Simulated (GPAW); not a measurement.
**C(111), 5 bilayers, H below, OH above: work function by functional and basis**

How far do functional and basis move the work function of C(111), 5 bilayers, H below, OH above? Where a layer proves gapped, the work function hangs on where the smearing puts the Fermi level, and the band edges take its place.

Program: GPAW 26.7.0. Level of theory: GPAW, PAW setups; slab in vacuum, relaxation, in the first sound run; inputs show where later runs differ. Results are calculated unless marked as measured.

This is a report of a sequence of runs, with most program output left out.

## (1) The structure

The cell holds 13 atoms: 2 H, 10 C and 1 O. Its edges and angles: a = 2.524 Å, b = 2.524 Å, c = 27.690 Å, α = 90.0°, β = 90.0°, γ = 120.0°. Vacuum lies along c.

## (2) Relaxation

Forces are removed first; all later runs use this geometry.

run.py

```python
import json
import numpy as np
from ase import Atoms
from ase.constraints import FixAtoms
from ase.optimize import BFGS
from gpaw import GPAW, PW

slab = Atoms(
    ['H', 'C', 'C', 'C', 'C', 'C', 'C', 'C', 'C', 'C', 'C', 'O', 'H'],
    positions=[
        [0.00000, 0.00000, 8.00000],
        [0.00000, 0.00000, 9.10000],
        [0.00000, 1.45745, 9.61529],
        [0.00000, 1.45745, 11.16114],
        [1.26219, 0.72872, 11.67643],
        [1.26219, 0.72872, 13.22228],
        [0.00000, 0.00000, 13.73757],
        [0.00000, 0.00000, 15.28342],
        [0.00000, 1.45745, 15.79871],
        [0.00000, 1.45745, 17.34456],
        [1.26219, 0.72872, 17.85985],
        [1.26219, 0.72872, 19.28985],
        [1.26219, 1.60872, 19.68985]],
    cell=[[2.52437, 0.0, 0.0], [-1.26219, 2.18617, 0.0], [0.0, 0.0, 27.68985]],
    pbc=[True, True, False])

slab.calc = GPAW(mode=PW(500), xc='PBE', kpts={'size': (14, 14, 1), 'gamma': True},
                 occupations={'name': 'fermi-dirac', 'width': 0.1}, nbands='160%',
                 convergence={'density': 1e-05}, maxiter=200,
                 poissonsolver={'dipolelayer': 'xy'},
                 symmetry={'tolerance': 1e-3}, txt='slab.txt')
result = {}
slab.set_constraint(FixAtoms([]))
path = []
opt = BFGS(slab, maxstep=0.2)
opt.attach(lambda: path.append((slab.get_potential_energy(), slab.positions.tolist(), slab.get_forces().tolist())))
result['relaxed'] = bool(opt.run(fmax=0.03, steps=40))
result['path'] = path
energy = slab.get_potential_energy()
fermi = slab.calc.get_fermi_level()
v = slab.calc.get_electrostatic_potential().mean((0, 1)) - fermi
n = slab.calc.get_pseudo_density().mean((0, 1))
L = slab.cell[2, 2]
z = np.arange(len(v)) * L / len(v)
low, high = slab.positions[:, 2].min(), slab.positions[:, 2].max()
below, above = np.interp([low - 5.8, high + 5.8], z, v)
slopes = [np.interp(x, z, np.gradient(v, z)) for x in (low - 5.8, high + 5.8)]
eps = np.array([[slab.calc.get_eigenvalues(k, s) for k in range(len(slab.calc.get_ibz_k_points()))]
                for s in range(slab.calc.get_number_of_spins())]) - fermi
top, bottom = eps[eps < 0].max(), eps[eps > 0].min()
dipole = slab.get_dipole_moment()[2]
print(f'energy {energy:.4f} eV, Fermi level {fermi:.4f} eV, dipole {dipole:.5f} e A')
print(f'potential 5.8 A off the faces, from the Fermi level: lower {below:.4f} eV, upper {above:.4f} eV')
print(f'slope of the potential there: lower {slopes[0]:.5f}, upper {slopes[1]:.5f} eV/A')
print(f'nearest levels on the mesh: {top:.4f} and {bottom:.4f} eV')
print('magnetic moment', round(slab.get_magnetic_moment(), 3))
result.update(energy=energy, fermi=fermi, dipole=dipole, below=below, above=above, slopes=slopes, edges=[top, bottom],
              z=z.tolist(), v=v.tolist(), n=n.tolist(), positions=slab.positions.tolist(),
              forces=slab.get_forces(apply_constraint=False).tolist(), moments=slab.get_magnetic_moments().tolist())
json.dump(result, open('result.json', 'w'))
```

The run is started by

```bash
$ OMP_NUM_THREADS=1 OPENBLAS_NUM_THREADS=1 python run.py
```

Elapsed: 62 min, on 1 thread of Arm Neoverse N1, shared host; peak memory 0.41 GiB.

Step by step:

| step | energy less that of the first step (eV) | largest force (eV/Å) |
| --- | --- | --- |
| 1 | 0.0000 | 1.9832 |
| 2 | -0.0583 | 1.0200 |
| 3 | -0.0792 | 0.7461 |
| 4 | -0.1005 | 0.1908 |
| 5 | -0.1021 | 0.1628 |
| 6 | -0.1037 | 0.0899 |
| 7 | -0.1043 | 0.0860 |
| 8 | -0.1050 | 0.0679 |
| 9 | -0.1054 | 0.0624 |
| 10 | -0.1057 | 0.0442 |
| 11 | -0.1058 | 0.0357 |
| 12 | -0.1060 | 0.0371 |
| 13 | -0.1062 | 0.0330 |
| 14 | -0.1063 | 0.0320 |
| 15 | -0.1064 | 0.0220 |

The atoms that moved most (Å):

| atom | dx | dy | dz | length |
| --- | --- | --- | --- | --- |
| H13 | 0.000 | -0.001 | -0.090 | 0.090 |
| O12 | 0.000 | -0.064 | -0.002 | 0.064 |
| C2 | 0.000 | 0.002 | 0.022 | 0.022 |
| C9 | 0.000 | 0.010 | 0.005 | 0.012 |
| C8 | 0.000 | 0.010 | 0.004 | 0.011 |
| H1 | 0.000 | 0.001 | 0.011 | 0.011 |
| C7 | 0.000 | 0.010 | 0.004 | 0.011 |
| C6 | 0.000 | 0.009 | 0.004 | 0.010 |

Numbers from this step:

```
dipole along the normal                    : -0.05114 e·Å
levels nearest the Fermi level on the mesh : -0.9252, 0.9670 eV from the Fermi level
upper work function                        : 3.444 eV
lower work function                        : 1.778 eV
upper ionisation energy                    : 4.369 eV
```

The electrostatic potential energy of an electron (without an applied field's), less the Fermi level, planar mean oscillates, so the rows of the table below give means over windows of 2.07 Å about each position, cut where the curve ends. Its maxima inside the range that stand out by 2 % of the span (Å: eV): 8.3: -1.87, 10.4: -2.97, 12.5: -3.09, 14.5: -3.01, 16.5: -3.06, 18.7: -2.46, 27.2: 3.44. Its minima: 8.0: -2.67, 9.5: -23.9, 11.2: -23.2, 13.7: -23.3, 15.4: -23.2, 17.8: -23.2, 19.3: -16.6.

Electrostatic potential energy of an electron (without an applied field's), less the Fermi level, planar mean against z; means over each step:

z (Å), electrostatic potential energy of an electron (without an applied field's), less the Fermi level, planar mean (eV) and a bar from the least value:
```
     1.03        1.9 ###########################
     3.10        1.8 ###########################
     5.17        1.8 ###########################
     7.24        0.4 #########################
     9.31      -13.3 
    11.38      -13.5 
    13.45      -13.5 
    15.52      -13.5 
    17.59      -13.5 
    19.66       -4.5 ################
    21.73        3.4 ##############################
    23.80        3.4 ##############################
    25.87        3.4 ##############################
```

The pseudo valence density, planar mean oscillates, so the rows of the table below give means over windows of 2.12 Å about each position, cut where the curve ends. Its maxima inside the range that stand out by 2 % of the span (Å: e/Å³): 9.4: 1.10, 11.3: 1.08, 13.5: 1.10, 15.6: 1.09, 17.7: 1.09, 19.2: 1.36. Its minima: 10.4: 0.389, 12.5: 0.394, 14.4: 0.401, 16.5: 0.392, 18.5: 0.419.

Pseudo valence density, planar mean against z; means over each step:

| z (Å) | pseudo valence density, planar mean (e/Å³) |
| --- | --- |
| 3.18 | 1.7e-6 |
| 5.30 | 3.4e-4 |
| 7.42 | 0.116 |
| 9.54 | 0.695 |
| 11.66 | 0.697 |
| 13.78 | 0.698 |
| 15.90 | 0.698 |
| 18.02 | 0.750 |
| 20.14 | 0.450 |
| 22.26 | 3.0e-4 |
| 24.38 | 0 |

The relaxation lowered the energy of the cell by 0.106 eV (energies extrapolated to zero smearing; the optimiser's log prints free energies). The largest force left on a free atom is 0.022 eV/Å.

## (3) The slab's potential

With the geometry fixed, the planar mean of the potential gives the vacuum level on each side.

This step: GPAW, PAW setups; slab in vacuum (GPAW 26.7.0).

run.py: that of step 2 with these lines changed.

```diff
@@ -3,4 +3,2 @@
 from ase import Atoms
-from ase.constraints import FixAtoms
-from ase.optimize import BFGS
 from gpaw import GPAW, PW
@@ -10,15 +8,15 @@
     positions=[
-        [0.00000, 0.00000, 8.00000],
-        [0.00000, 0.00000, 9.10000],
-        [0.00000, 1.45745, 9.61529],
-        [0.00000, 1.45745, 11.16114],
-        [1.26219, 0.72872, 11.67643],
-        [1.26219, 0.72872, 13.22228],
-        [0.00000, 0.00000, 13.73757],
-        [0.00000, 0.00000, 15.28342],
-        [0.00000, 1.45745, 15.79871],
-        [0.00000, 1.45745, 17.34456],
-        [1.26219, 0.72872, 17.85985],
-        [1.26219, 0.72872, 19.28985],
-        [1.26219, 1.60872, 19.68985]],
+        [-0.00000, 0.00110, 8.01078],
+        [-0.00000, 0.00207, 9.12206],
+        [-0.00000, 1.45991, 9.61065],
+        [-0.00000, 1.46247, 11.16491],
+        [1.26219, 0.73459, 11.67946],
+        [1.26219, 0.73821, 13.22589],
+        [-0.00000, 0.01006, 13.74112],
+        [-0.00000, 0.01043, 15.28773],
+        [-0.00000, 1.46790, 15.80387],
+        [-0.00000, 1.46335, 17.35238],
+        [1.26219, 0.73034, 17.86819],
+        [1.26219, 0.66454, 19.28748],
+        [1.26219, 1.60754, 19.59940]],
     cell=[[2.52437, 0.0, 0.0], [-1.26219, 2.18617, 0.0], [0.0, 0.0, 27.68985]],
@@ -32,8 +30,2 @@
 result = {}
-slab.set_constraint(FixAtoms([]))
-path = []
-opt = BFGS(slab, maxstep=0.2)
-opt.attach(lambda: path.append((slab.get_potential_energy(), slab.positions.tolist(), slab.get_forces().tolist())))
-result['relaxed'] = bool(opt.run(fmax=0.03, steps=40))
-result['path'] = path
 energy = slab.get_potential_energy()
```

The job ended after 9 min (1 thread; peak memory 0.4 GiB).

Numbers from this step:

| Quantity | Value |
| --- | --- |
| dipole along the normal | -0.05087 e·Å |
| lower work function | 1.779 eV |

The electrostatic potential energy of an electron (without an applied field's), less the Fermi level, planar mean oscillates, so the rows of the table below give means over windows of 2.07 Å about each position, cut where the curve ends. Its maxima inside the range that stand out by 2 % of the span (Å: eV): 8.3: -1.87, 10.4: -2.97, 12.5: -3.09, 14.5: -3.01, 16.5: -3.06, 18.7: -2.46, 27.2: 3.44. Its minima: 8.0: -2.66, 9.5: -23.9, 11.2: -23.2, 13.7: -23.3, 15.4: -23.2, 17.8: -23.2, 19.3: -16.6.

Electrostatic potential energy of an electron (without an applied field's), less the Fermi level, planar mean against z; means over each step:

z (Å), electrostatic potential energy of an electron (without an applied field's), less the Fermi level, planar mean (eV) and a bar from the least value:
```
     1.03        1.9 ###########################
     3.10        1.8 ###########################
     5.17        1.8 ###########################
     7.24        0.4 #########################
     9.31      -13.3 
    11.38      -13.5 
    13.45      -13.5 
    15.52      -13.5 
    17.59      -13.5 
    19.66       -4.5 ################
    21.73        3.4 ##############################
    23.80        3.4 ##############################
    25.87        3.4 ##############################
```

The pseudo valence density, planar mean oscillates, so the rows of the table below give means over windows of 2.12 Å about each position, cut where the curve ends. Its maxima inside the range that stand out by 2 % of the span (Å: e/Å³): 9.4: 1.10, 11.3: 1.08, 13.5: 1.10, 15.6: 1.09, 17.7: 1.09, 19.2: 1.36. Its minima: 10.4: 0.389, 12.5: 0.394, 14.4: 0.401, 16.5: 0.392, 18.5: 0.419.

Table of pseudo valence density, planar mean by z; means over each step:

| z (Å) | pseudo valence density, planar mean (e/Å³) |
| --- | --- |
| 3.18 | 1.8e-6 |
| 5.30 | 3.4e-4 |
| 7.42 | 0.116 |
| 9.54 | 0.695 |
| 11.66 | 0.697 |
| 13.78 | 0.698 |
| 15.90 | 0.698 |
| 18.02 | 0.750 |
| 20.14 | 0.450 |
| 22.26 | 3.0e-4 |
| 24.38 | 0 |

The layer is gapped, so the Fermi level lies somewhere inside the gap, set by smearing and numerics, and these work functions are no property of the material; the band edges below the vacuum level are. The potential is flat to 3.7e-4 eV/Å where it is read, so the vacuum is wide enough.

## (4) OptPBE vdW: xc = "optPBE-vdW"

The same geometry under optPBE-vdW, to see how far the functional moves the levels against the vacuum (the van der Waals functionals take revPBE setups).

run.py: that of step 3 with these lines changed.

```diff
@@ -24,3 +24,3 @@
 
-slab.calc = GPAW(mode=PW(500), xc='PBE', kpts={'size': (14, 14, 1), 'gamma': True},
+slab.calc = GPAW(mode=PW(500), xc='optPBE-vdW', kpts={'size': (14, 14, 1), 'gamma': True},
                  occupations={'name': 'fermi-dirac', 'width': 0.1}, nbands='160%',
```

Elapsed: 12 min, on 1 thread; peak memory 0.54 GiB.

Numbers from this step:

```yaml
dipole_along_the_normal: -0.05017 e·Å
levels_nearest_the_fermi_level_on_the_mesh: -0.7876, 0.8270 eV from the Fermi level
upper_work_function: 3.899 eV
lower_work_function: 2.258 eV
upper_ionisation_energy: 4.687 eV
```

The electrostatic potential energy of an electron (without an applied field's), less the Fermi level, planar mean oscillates, so the rows of the table below give means over windows of 2.07 Å about each position, cut where the curve ends. Its maxima inside the range that stand out by 2 % of the span (Å: eV): 8.3: -1.59, 10.4: -2.80, 12.5: -2.93, 14.5: -2.85, 16.5: -2.90, 18.7: -2.24, 27.2: 3.90. Its minima: 8.1: -2.34, 9.5: -23.6, 11.2: -23.0, 13.7: -23.0, 15.4: -23.0, 17.8: -22.9, 19.3: -16.2.

Table of electrostatic potential energy of an electron (without an applied field's), less the Fermi level, planar mean by z; means over each step:

| z (Å) | electrostatic potential energy of an electron (without an applied field's), less the Fermi level, planar mean (eV) |
| --- | --- |
| 1.03 | 2.33 |
| 3.10 | 2.26 |
| 5.17 | 2.25 |
| 7.24 | 0.766 |
| 9.31 | -13.0 |
| 11.38 | -13.3 |
| 13.45 | -13.3 |
| 15.52 | -13.3 |
| 17.59 | -13.2 |
| 19.66 | -4.17 |
| 21.73 | 3.87 |
| 23.80 | 3.90 |
| 25.87 | 3.90 |

The pseudo valence density, planar mean oscillates, so the rows of the table below give means over windows of 2.12 Å about each position, cut where the curve ends. Its maxima inside the range that stand out by 2 % of the span (Å: e/Å³): 9.4: 1.10, 11.3: 1.08, 13.5: 1.10, 15.6: 1.10, 17.7: 1.09, 19.2: 1.36. Its minima: 10.4: 0.386, 12.5: 0.391, 14.4: 0.399, 16.5: 0.389, 18.5: 0.415.

Pseudo valence density, planar mean against z; means over each step:

| z (Å) | pseudo valence density, planar mean (e/Å³) |
| --- | --- |
| 3.18 | 2.1e-6 |
| 5.30 | 3.9e-4 |
| 7.42 | 0.116 |
| 9.54 | 0.694 |
| 11.66 | 0.697 |
| 13.78 | 0.698 |
| 15.90 | 0.698 |
| 18.02 | 0.750 |
| 20.14 | 0.450 |
| 22.26 | 3.4e-4 |
| 24.38 | 0 |

Force by atom:

| atom | x (eV/Å) | y (eV/Å) | z (eV/Å) | size |
| --- | --- | --- | --- | --- |
| H1 | 0.000 | 0.008 | -0.017 | 0.018 |
| C2 | 0.000 | 0.009 | -0.121 | 0.121 |
| C3 | 0.000 | 0.009 | -0.014 | 0.017 |
| C4 | 0.000 | 0.005 | -0.012 | 0.013 |
| C5 | 0.000 | 0.003 | -0.017 | 0.017 |
| C6 | 0.000 | -0.012 | 0.008 | 0.014 |
| C7 | 0.000 | -0.012 | 0.011 | 0.016 |
| C8 | 0.000 | 0.000 | 0.006 | 0.006 |
| C9 | 0.000 | -0.002 | 0.000 | 0.002 |
| C10 | 0.000 | 0.003 | 0.011 | 0.012 |
| C11 | 0.000 | -0.004 | -0.124 | 0.124 |
| O12 | 0.000 | 0.129 | 0.158 | 0.204 |
| H13 | 0.000 | -0.137 | 0.058 | 0.148 |

The highest filled level lies 0.788 eV under the Fermi level, so the ionisation energy from the upper face is 3.899 + 0.788 = 4.687 eV, against 4.369 eV in the base run.

## (5) Self-consistent run: xc = "revPBE"

The same geometry under revPBE, to see how far the functional moves the levels against the vacuum.

run.py: that of step 4 with these lines changed.

```diff
@@ -24,3 +24,3 @@
 
-slab.calc = GPAW(mode=PW(500), xc='optPBE-vdW', kpts={'size': (14, 14, 1), 'gamma': True},
+slab.calc = GPAW(mode=PW(500), xc='revPBE', kpts={'size': (14, 14, 1), 'gamma': True},
                  occupations={'name': 'fermi-dirac', 'width': 0.1}, nbands='160%',
```

Wall time 8.6 min (1 thread); peak memory 0.4 GiB.

This step gave:

| Quantity | Value |
| --- | --- |
| levels nearest the Fermi level on the mesh | -0.8892, 0.9263 eV from the Fermi level |
| upper work function | 3.351 eV |
| lower work function | 1.710 eV |
| upper ionisation energy | 4.240 eV |

The electrostatic potential energy of an electron (without an applied field's), less the Fermi level, planar mean oscillates, so the rows of the table below give means over windows of 2.07 Å about each position, cut where the curve ends. Its maxima inside the range that stand out by 2 % of the span (Å: eV): 8.3: -1.89, 10.4: -3.01, 12.5: -3.13, 14.5: -3.05, 16.5: -3.10, 18.7: -2.51, 27.2: 3.35. Its minima: 8.0: -2.69, 9.5: -23.9, 11.2: -23.3, 13.7: -23.3, 15.4: -23.3, 17.8: -23.2, 19.3: -16.7.

The electrostatic potential energy of an electron (without an applied field's), less the Fermi level, planar mean by z; means over each step:

| z (Å) | electrostatic potential energy of an electron (without an applied field's), less the Fermi level, planar mean (eV) |
| --- | --- |
| 1.03 | 1.79 |
| 3.10 | 1.71 |
| 5.17 | 1.70 |
| 7.24 | 0.301 |
| 9.31 | -13.3 |
| 11.38 | -13.6 |
| 13.45 | -13.6 |
| 15.52 | -13.6 |
| 17.59 | -13.5 |
| 19.66 | -4.59 |
| 21.73 | 3.32 |
| 23.80 | 3.35 |
| 25.87 | 3.35 |

The highest filled level lies 0.889 eV under the Fermi level, so the ionisation energy from the upper face is 3.351 + 0.889 = 4.240 eV, against 4.369 eV in the base run.

## (6) Self-consistent run: xc = "RPBE"

The same geometry under RPBE, to see how far the functional moves the levels against the vacuum.

run.py: that of step 5 with these lines changed.

```diff
@@ -24,3 +24,3 @@
 
-slab.calc = GPAW(mode=PW(500), xc='revPBE', kpts={'size': (14, 14, 1), 'gamma': True},
+slab.calc = GPAW(mode=PW(500), xc='RPBE', kpts={'size': (14, 14, 1), 'gamma': True},
                  occupations={'name': 'fermi-dirac', 'width': 0.1}, nbands='160%',
```

The job ended after 11 min (1 thread; peak memory 0.4 GiB).

Numbers from this step:

* dipole along the normal: -0.04954 e·Å
* levels nearest the Fermi level on the mesh: -0.8649, 0.9044 eV from the Fermi level
* upper work function: 3.371 eV
* lower work function: 1.751 eV
* upper ionisation energy: 4.236 eV

The electrostatic potential energy of an electron (without an applied field's), less the Fermi level, planar mean oscillates, so the rows of the table below give means over windows of 2.07 Å about each position, cut where the curve ends. Its maxima inside the range that stand out by 2 % of the span (Å: eV): 8.3: -1.88, 10.4: -3.01, 12.5: -3.14, 14.5: -3.06, 16.5: -3.10, 18.7: -2.52, 27.2: 3.37. Its minima: 8.0: -2.68, 9.5: -23.9, 11.2: -23.3, 13.7: -23.3, 15.4: -23.3, 17.8: -23.2, 19.3: -16.7.

Electrostatic potential energy of an electron (without an applied field's), less the Fermi level, planar mean against z; means over each step:

| z (Å) | electrostatic potential energy of an electron (without an applied field's), less the Fermi level, planar mean (eV) |
| --- | --- |
| 1.03 | 1.82 |
| 3.10 | 1.75 |
| 5.17 | 1.74 |
| 7.24 | 0.327 |
| 9.31 | -13.3 |
| 11.38 | -13.6 |
| 13.45 | -13.6 |
| 15.52 | -13.6 |
| 17.59 | -13.5 |
| 19.66 | -4.58 |
| 21.73 | 3.34 |
| 23.80 | 3.37 |
| 25.87 | 3.37 |

The highest filled level lies 0.865 eV under the Fermi level, so the ionisation energy from the upper face is 3.371 + 0.865 = 4.236 eV, against 4.369 eV in the base run.

## (7) Self-consistent run: xc = "vdW-DF2"

The same geometry under vdW-DF2, to see how far the functional moves the levels against the vacuum (the van der Waals functionals take revPBE setups).

run.py: that of step 6 with these lines changed.

```diff
@@ -24,3 +24,3 @@
 
-slab.calc = GPAW(mode=PW(500), xc='RPBE', kpts={'size': (14, 14, 1), 'gamma': True},
+slab.calc = GPAW(mode=PW(500), xc='vdW-DF2', kpts={'size': (14, 14, 1), 'gamma': True},
                  occupations={'name': 'fermi-dirac', 'width': 0.1}, nbands='160%',
```

It took 34 min on 1 thread; peak memory 0.54 GiB.

This step gave:

```yaml
dipole_along_the_normal: -0.04890 e·Å
levels_nearest_the_fermi_level_on_the_mesh: -0.3613, 0.3692 eV from the Fermi level
upper_work_function: 4.676 eV
lower_work_function: 3.075 eV
upper_ionisation_energy: 5.038 eV
```

The electrostatic potential energy of an electron (without an applied field's), less the Fermi level, planar mean oscillates, so the rows of the table below give means over windows of 2.07 Å about each position, cut where the curve ends. Its maxima inside the range that stand out by 2 % of the span (Å: eV): 8.3: -1.00, 10.4: -2.43, 12.5: -2.56, 14.5: -2.49, 16.5: -2.54, 18.7: -1.80, 27.2: 4.68. Its minima: 8.1: -1.70, 9.5: -22.9, 11.2: -22.3, 13.7: -22.3, 15.4: -22.3, 17.8: -22.2, 19.3: -15.6.

Electrostatic potential energy of an electron (without an applied field's), less the Fermi level, planar mean against z; means over each step:

| z (Å) | electrostatic potential energy of an electron (without an applied field's), less the Fermi level, planar mean (eV) |
| --- | --- |
| 1.03 | 3.15 |
| 3.10 | 3.07 |
| 5.17 | 3.04 |
| 7.24 | 1.49 |
| 9.31 | -12.5 |
| 11.38 | -12.8 |
| 13.45 | -12.8 |
| 15.52 | -12.8 |
| 17.59 | -12.7 |
| 19.66 | -3.51 |
| 21.73 | 4.63 |
| 23.80 | 4.67 |
| 25.87 | 4.68 |

The highest filled level lies 0.361 eV under the Fermi level, so the ionisation energy from the upper face is 4.676 + 0.361 = 5.038 eV, against 4.369 eV in the base run. The gap on the mesh falls from 1.89 to 0.730 eV, more than a change of this kind should bring; an empty state of the vacuum under the conduction band is the likely cause.

(Continued in part 2 of 2.)

[Logs are printed without paths, hosts, clocks, repeated set-up lines and the standing remarks that a program may print on its own settings, such as how far it seeks lower states.]

[Hosts, paths, dates, database ids (printed as entryN), source tags and the programs' standing remarks are cut or masked in the printed files.]
